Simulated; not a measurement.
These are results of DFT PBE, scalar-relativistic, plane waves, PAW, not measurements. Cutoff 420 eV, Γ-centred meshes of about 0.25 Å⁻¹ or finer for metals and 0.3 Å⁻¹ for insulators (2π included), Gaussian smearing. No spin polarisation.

Relaxed forms of Be2ZnO3:

Cell 1.

```
Be Zn O
1.0
     4.36012   -2.50590    0.00000
     4.36012    2.50590    0.00000
     0.00000    0.00000    4.63356
Be Zn O
4 2 6
Direct
  0.51373 0.83389 0.00494
  0.83389 0.51373 0.50494
  0.16611 0.48627 0.00494
  0.48627 0.16611 0.50494
  0.18000 0.82000 0.49559
  0.82000 0.18000 0.99559
  0.54856 0.83575 0.36468
  0.16425 0.45144 0.36468
  0.78386 0.21614 0.42947
  0.83575 0.54856 0.86468
  0.45144 0.16425 0.86468
  0.21614 0.78386 0.92947
```

Cell 2.

```
Be Zn O
1.0
     2.86907    0.00000    0.00000
    -1.43453    2.48468    0.00000
     0.00000    0.00000    7.25679
Be Zn O
2 1 3
Cartesian
  0.0000 1.6565 2.6213
  1.4345 0.8282 4.7951
  0.0000 0.0000 0.1140
  0.0000 1.6565 4.2399
  1.4345 0.8282 6.3946
  0.0000 0.0000 2.0815
```

Cell 3.

```
Be Zn O
1.0
     2.49219   -4.36623    0.00000
     2.49219    4.36623    0.00000
    -1.51307    0.00000    4.68159
Be Zn O
4 2 6
Cartesian
  0.9539 -0.7317 4.6794
  2.5107 2.1134 0.0031
  1.7105 0.7317 2.3386
  1.7541 -2.1134 2.3439
  0.9735 -3.6066 4.6381
  1.7300 3.6066 2.2973
  1.5966 0.6950 4.0321
  -0.6066 -0.9516 4.2427
  1.9041 -1.9751 4.0569
  2.3531 -0.6950 1.6913
  0.1499 0.9516 1.9019
  2.6607 1.9751 1.7161
```

Cell 4.

```
Be Zn O
1.0
    -1.41931    4.32420    2.06757
     1.41931   -4.32420    2.06757
     1.41931    4.32420   -2.06757
Be Zn O
2 1 3
Cartesian
  0.0000 2.8406 0.0138
  0.0000 5.8078 0.0138
  0.0000 0.0000 0.0321
  0.0000 1.6344 1.1565
  1.4193 2.6898 -0.9110
  0.0000 4.3242 0.7286
```

Question: How do gap and energy differ between these forms?

Answer: Gaps on the mesh: 3.75 eV for cell 1, 3.55 eV for cell 3, 3.19 eV for cell 4, 2.44 eV for cell 2. Lowest in energy is cell 1; cell 4 lies 34 meV/atom higher, cell 3 lies 43 meV/atom higher and cell 2 lies 125 meV/atom higher. The lowest form also has the widest gap. Counting O atoms around Be and Zn (those within 1.25 times the shortest such distance or 1.15 times the sum of covalent radii; a plus sign parts nearer from farther groups; a slash parts the counts of unlike sites): cell 1 (Cmc2_1, 8.4 Å³/atom) has Be 4, Zn 4; cell 2 (P3m1, 8.6 Å³/atom) has Be 1+3/4, Zn 4; cell 3 (Cc, 8.5 Å³/atom) has Be 4, Zn 4; cell 4 (Imm2, 8.5 Å³/atom) has Be 4, Zn 4.

Gaps are read on each cell's k mesh and can be smaller between its points; Kohn–Sham gaps at this level usually fall short of measured ones. With atoms moved at random, cell 1, cell 3 and cell 4 came back. Cell 2 had no clear such test and can be a saddle point. Some structure types and database cells were kept out of the candidates from the start, so a known form may be missing.

Wall-clock times, where recorded: PBE cell relaxation (4 runs, 6 to 12 atoms), 24 s to 2.1 min each on one thread; PBE phonon run, 19 min on 3 threads. They ran on Intel Xeon Platinum 8488C (Sapphire Rapids). Launch command of the longest: `dft run input.yaml --threads 3 --pin off --max-ram 7680MiB --backend cpu --events-out ev --progress --plain --runs-dir out`. The times give a sense of scale, and aren't a controlled comparison. The hosts were shared, and the program was a development build.
